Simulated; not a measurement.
**Mg$_{3}$Te$_{2}$O (Cmcm) at 2 levels of theory**

One geometry, relaxed with PBE; plane waves with PAW potentials, scalar-relativistic. No spin polarisation. Gaps are the least over mesh and band path; pressure is positive in compression.

```
Mg Te O
1.0
     6.60323   -3.36907    0.00000
     6.60323    3.36907    0.00000
     0.00000    0.00000    6.16850
Mg Te O
6 4 2
Direct
  0.45863 0.80743 0.75000
  0.19257 0.54137 0.75000
  0.00000 0.00000 0.50000
  0.80743 0.45863 0.25000
  0.54137 0.19257 0.25000
  0.00000 0.00000 0.00000
  0.10257 0.59288 0.25000
  0.89743 0.40712 0.75000
  0.40712 0.89743 0.25000
  0.59288 0.10257 0.75000
  0.18940 0.81060 0.75000
  0.81060 0.18940 0.25000
```

```
level  cutoff (eV)  k mesh  gap (eV)  pressure (GPa)
  PBE          420   6×6×6      1.66             0.0
```

Task: What comes out on the same cell with r2SCAN?

Result:
```
 level  cutoff (eV)  k mesh  gap (eV)  pressure (GPa)
r2SCAN          500   6×6×6      2.30            -1.1
```

Spin-orbit coupling matters for the bands of heavy elements and is left out.

It was reached by relaxing an invented guess, and it needn't be the stable form of this composition.

Wall time of the runs with 12 atoms in the input, where recorded: PBE cell relaxation (2 runs), 88 s to 12 min each; PBE single point, 7.6 min; r2SCAN single point, 13 min. They ran on one thread of Arm Neoverse V1. Each time covers all that its run computed. The hosts were shared with other jobs. The program was a development build.
